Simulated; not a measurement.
Method: DFT PBE, scalar-relativistic, plane waves, PAW. Cutoff 420 eV, Γ-centred meshes of about 0.25 Å⁻¹ or finer for metals and 0.3 Å⁻¹ for insulators (2π included), Gaussian smearing. No spin polarisation.

All energies are static (0 K, no zero-point motion).

Compare these two cells of GeSb₂Te₄, each relaxed at this level.

A.

Space group I4/mmm (No. 139). a = 6.133 Å, b = 6.133 Å, c = 12.139 Å, α = 90.00°, β = 90.00°, γ = 90.00°
| atom | site | symmetry | x | y | z |
| --- | --- | --- | --- | --- | --- |
| Ge | 2a | 4/mmm | 0.0000 | 0.0000 | 0.0000 |
| Sb | 4d | -4m2 | 0.5000 | 0.0000 | 0.2500 |
| Te | 4e | 4mm | 0.5000 | 0.5000 | 0.2516 |
| Te | 4c | mmm. | 0.5000 | 0.0000 | 0.0000 |

B.

Space group Fd-3m:1 (No. 227). a = 12.707 Å, b = 12.707 Å, c = 12.707 Å, α = 90.00°, β = 90.00°, γ = 90.00°
```json
{"atom": "Ge", "site": "8a", "symmetry": "-43m", "x": "0.2500", "y": "0.2500", "z": "0.2500"}
{"atom": "Sb", "site": "16d", "symmetry": ".-3m", "x": "0.1250", "y": "0.6250", "z": "0.1250"}
{"atom": "Te", "site": "32e", "symmetry": ".3m", "x": "0.1193", "y": "0.3807", "z": "0.1193"}
```

Problem. Which form is favoured at zero pressure, and by what margin per atom?

Solution. B is lower, by 42 meV/atom. A has space group I4/mmm (No. 139), 32.6 Å³/atom and no gap on its mesh; B has the spinel type, space group Fd-3m (No. 227), 36.6 Å³/atom and a gap of 0.53 eV. Counting all near atoms (for each partner element, those within 1.25 times its shortest distance or 1.15 times the sum of covalent radii, where it is the nearest in units of that sum or under 1.3; a slash parts the counts of unlike sites), A has Ge 6, Sb 6, Te 4/5 and B has Ge 4, Sb 6, Te 4. The lower one is the more open, so pressure narrows the difference. Both come from trial cells of a structure search, whose lowest cell (R-3m, 32.4 Å³/atom) lies 92 meV/atom below the lower of the two.

Spin–orbit coupling, which can matter for Sb and Te, is left out. Kohn–Sham gaps at this level usually fall short of measured ones. The missing spin–orbit coupling can work the other way here. With atoms moved at random, B came back. A had no clear such test and can be a saddle point. Some types were kept out of the candidates beforehand, so the set may lack a known form.

Timing: 3 of the runs behind this (PBE cell relaxation; inputs of 7 to 14 atoms) took 3.5 to 11 min of wall time each, on one thread of Intel Xeon at 2.7 GHz. Launch command: `dft run input.yaml --threads 1 --pin off --max-ram 2560MiB --backend cpu --events-out ev --progress --plain --runs-dir out`. The hosts were shared, and the program was a development build.
